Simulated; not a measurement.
# RbGdS2 with kpoints.mp_grid.grid, scf.max_iter changed

Level of theory: PBE+U (Gd 6 eV), collinear spin, scalar-relativistic; plane waves to 420 eV (PAW set soft_2), k-mesh 9×9×9. These are the settings of the reference run.

Cell:

```yaml
crystal:
  lattice:
    - [2.06648, 1.19308, 7.68485]
    - [-2.06648, 1.19308, 7.68485]
    - [0.00000, -2.38617, 7.68485]
  atoms:
    - { symbol: Rb, position: [0.50000, 0.50000, 0.50000] }
    - { symbol: Gd, position: [0.00000, 0.00000, 0.00000] }
    - { symbol: S, position: [0.26872, 0.26872, 0.26872] }
    - { symbol: S, position: [0.73128, 0.73128, 0.73128] }
```

The reference run of this cell is solved again as a single point with these keys changed:

| key | reference run | changed run |
| --- | --- | --- |
| kpoints.mp_grid.grid | [9, 9, 9] | [1, 1, 1] |
| scf.max_iter | not typed | 75 |

Problem. How far do the results move?

Solution. 

```
                                    quantity  reference run  changed run
energy, changed less reference (meV an atom)              0       1135.8
                              pressure (GPa)            0.0          7.6
                        largest force (eV/Å)           0.00         2.34
                        gap on the mesh (eV)           2.09         2.81
                     moment of the cell (μB)           7.00         7.00
```

The energy moves by 1136 meV an atom (4.54 eV for the cell). It took 15 iterations. The change was made on purpose as a fault (one k-point for a small cell); the changed values aren't properties of RbGdS2. A gap taken on a mesh is an upper bound, since the band edges can lie between its points.

Caveats: the reference run: open f or d shells may hold a state above the lowest; a single point, atoms not relaxed again; semilocal functionals make gaps too small and can close them.

Of two timed runs behind this (inputs of 4 atoms), the shorter took 0.79 s of wall time and the longer 17 s, on 8 threads of Intel Xeon 6975P-C (Granite Rapids). Among them: PBE+U cell relaxation, 17 s. Launch command: `dft run input.yaml --threads 8 --pin off --max-ram 14336MiB --backend cpu --events-out ev --progress --plain --runs-dir out`. The hosts were shared, and the program was a development build.
